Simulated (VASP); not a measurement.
Write the native input for VASP 6.6.1 that does the following.

```yaml
Task: single point
Functional: PBE
Dispersion: D3(BJ)
Potentials_or_basis: VASP PAW PBE potentials, release 64 (Zr_sv, O)
Cutoff: 520 eV
k_mesh: 12 × 12 × 1
Occupations: gaussian, width 0.02 eV
Spin: no spin polarisation
Dipole_correction: yes
Further_INCAR_settings: ALGO = Normal; EDIFF = 1e-06; NBANDS = 19
```

The structure of ZrO2 lies in POSCAR:

```
ZrO2
1.0
    3.1339852254      0.0000000000      0.0000000000
   -1.5669926127      2.7141108203      0.0000000000
    0.0000000000      0.0000000000     32.0000000000
Zr O
1 2
Direct
    0.0000000000      0.0000000000      0.5000000000
    0.3333333333      0.6666666667      0.5364407145
    0.3333333333      0.6666666667      0.4635592855
```

The cell was built by a generator and needn't be a form met in nature.

One way to write it, as run:

INCAR

```
SYSTEM = ZrO2
ALGO = Normal
DIPOL = 0.5 0.5 0.500
EDIFF = 1E-6
ENCUT = 520
GGA = PE
IDIPOL = 3
ISIF = 2
ISMEAR = 0
IVDW = 12
LASPH = .True.
LCHARG = .False.
LDIPOL = .True.
LREAL = .False.
LWAVE = .False.
NBANDS = 19
NELM = 100
PREC = Accurate
SIGMA = 0.02
```

KPOINTS

```
k-points
0
Gamma
  12 12 1
  0 0 0
```

Potentials or basis: VASP PAW PBE potentials, release 64 (Zr_sv, O).

Run with:

```sh
$ cat potpaw_PBE.64/Zr_sv/POTCAR potpaw_PBE.64/O/POTCAR > POTCAR
$ mpirun -np 1 vasp_std > vasp.out
```

Results of the run:

The largest force is 0.028 eV/Å. The band gap on the k mesh is 1.73 eV, indirect (least direct gap 1.85 eV) and the dispersion energy per atom is -0.129 eV.

Wall time 110 s on 1 thread of Intel(R) Xeon(R) Platinum 8488C (Sapphire Rapids), with other jobs on the host, peak memory 0.42 GiB.
